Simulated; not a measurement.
Theory: DFT PBE, scalar-relativistic, plane waves, PAW. Settings: cutoff 420 eV, Γ-centred meshes spaced at most about 0.3 Å⁻¹, and about 0.25 Å⁻¹ or finer for metals (2π included), Gaussian smearing. No spin polarisation.

Each guess is relaxed in cell and atoms at zero pressure, on a coarse mesh first where it starts far from rest and then on a converged one. The steps can't lower the symmetry of the start, but it can rise. Energies are static (0 K, no zero-point motion).

Two unrelaxed guesses for Ge4P:

A.

Space group F-43m (No. 216). a = 7.226 Å, b = 7.226 Å, c = 7.226 Å, α = 90.00°, β = 90.00°, γ = 90.00°
```csv
atom,site,symmetry,x,y,z
Ge,16e,.3m,0.3804,0.1196,0.3804
P,4d,-43m,0.2500,0.2500,0.7500
```

B.

Space group P4/mmm (No. 123). a = 3.832 Å, b = 3.832 Å, c = 5.419 Å, α = 90.00°, β = 90.00°, γ = 90.00°
```
atom  site  symmetry       x       y       z
  Ge    4i      2mm. 0.5000  0.0000  0.2500
   P    1a     4/mmm  0.0000  0.0000  0.0000
```

Task: Do they relax into the same structure? If not, which is lower?

Result: No. B ends lower, by 0.32 eV/atom. A: F-43m at 18.9 Å³/atom → F-43m at 22.8 Å³/atom; B: P4/mmm at 15.9 Å³/atom → P4/mmm at 20.2 Å³/atom. Counting Ge atoms around P (those within 1.25 times the shortest such distance or 1.15 times the sum of covalent radii; the shortest distance is added where it is long for a bond), the end of A has P 12 from 3.2 Å and the end of B has P 8 from 2.7 Å. End of A. Conventional cell: a = 7.696 Å. Ge is surrounded by 6 Ge at 2.72–2.73 Å and 3 P at 3.19 Å; around P lie 12 Ge at 3.19 Å (long contacts). End of B. Conventional cell: a = 3.899 Å, c = 6.645 Å. Ge has 2 P at 2.75 Å and 5 Ge at 2.76–2.77 Å; P has 8 Ge at 2.75 Å.

Ends held by symmetry can be saddle points. Neither end is the lowest form computed: that has space group R-3m (No. 166) and lies 171 meV/atom below the better end. Even the lowest of the cells shown lies +0.34 eV/atom against the elements. Some candidate types were left out of the draw beforehand, so a known form may be missing.
